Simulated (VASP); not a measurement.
# GaN: excitons by G0W0 and the Bethe-Salpeter equation

GaN, F-43m (no. 216), 2 atoms in the cell.

| Spin-orbit coupling | First bright excitation (eV) | Direct quasiparticle gap on the mesh (eV) | Direct Kohn-Sham gap on the mesh (eV) | Time (s) |
|---|---|---|---|---|
| no | 2.36 | 2.73 | 1.69 | 28 |
| yes | 2.36 | 2.71 | 1.69 | 141 |

Limits: The 4×4×4 mesh is coarse for a spectrum: peaks stand apart that a denser mesh merges, and ε at zero frequency comes out too high; bands, mesh and cutoff of the G0W0 step are small, so absolute energies aren't converged; row 1: the pairs hold 4 valence and 4 conduction bands, and what lies beyond is missing from ε; the run without spin-orbit coupling holds singlets alone, the other one triplet-like states too; the excitation given is the first strong one; on so coarse a mesh the pull between electron and hole comes out too strong, so excitations lie too far below the gap; row 2: the pairs hold 8 valence and 8 conduction bands, and what lies beyond is missing from ε.

## Input of the first row

INCAR.step1:
```
SYSTEM = GaN
PREC = Accurate
ENCUT = 420
ISMEAR = 0
SIGMA = 0.02
EDIFF = 1E-8
LASPH = .TRUE.
KPAR = 4
LWAVE = .TRUE.
LCHARG = .FALSE.
```

INCAR.step2, as INCAR.step1 but for:
```
- EDIFF = 1E-8
+ EDIFF = 1E-7
+ ALGO = Exact
+ NELM = 1
+ LOPTICS = .TRUE.
+ ISTART = 1
+ NBANDS = 41
+ NEDOS = 2000
```

INCAR.step3:
```
SYSTEM = GaN
PREC = Accurate
ENCUT = 420
ISMEAR = 0
SIGMA = 0.02
LASPH = .TRUE.
KPAR = 4
LWAVE = .TRUE.
LCHARG = .FALSE.
ALGO = EVGW0
NELMGW = 1
ISTART = 1
NBANDS = 41
ENCUTGW = 100
NOMEGA = 48
NBANDSGW = 25
PRECFOCK = Fast
```

INCAR.step4:
```
SYSTEM = GaN
PREC = Accurate
ENCUT = 420
ISMEAR = 0
SIGMA = 0.02
LASPH = .TRUE.
KPAR = 4
LWAVE = .FALSE.
LCHARG = .FALSE.
ALGO = BSE
NBANDS = 41
NBANDSO = 4
NBANDSV = 4
IBSE = 2
NBSEEIG = 4
ENCUTGW = 100
PRECFOCK = Fast
ANTIRES = 0
OMEGAMAX = 25
CSHIFT = 0.15
NOMEGA = 1000
ISTART = 1
```

KPOINTS:
```
k-points
0
Gamma
  4 4 4
```

POSCAR:
```
GaN
1.0
    0.0000000000      2.2535006075      2.2535006075
    2.2535006075      0.0000000000      2.2535006075
    2.2535006075      2.2535006075      0.0000000000
Ga N
1 1
Direct
    0.0000000000      0.0000000000      0.0000000000
    0.2500000000      0.2500000000      0.2500000000
```

Commands (each step's output is kept before the next begins):
```
cat potpaw_PBE.64/Ga_d_GW/POTCAR potpaw_PBE.64/N_GW/POTCAR > POTCAR
cp INCAR.step1 INCAR
mpirun -np 4 vasp_std > vasp.out
cp INCAR.step2 INCAR
mpirun -np 4 vasp_std > vasp.out
cp INCAR.step3 INCAR
mpirun -np 4 vasp_std > vasp.out
cp INCAR.step4 INCAR
mpirun -np 4 vasp_std > vasp.out
```

VASP 6.6.1 took 28 s on 4 cores (AMD EPYC 7R43 (Zen 3)), a shared host.
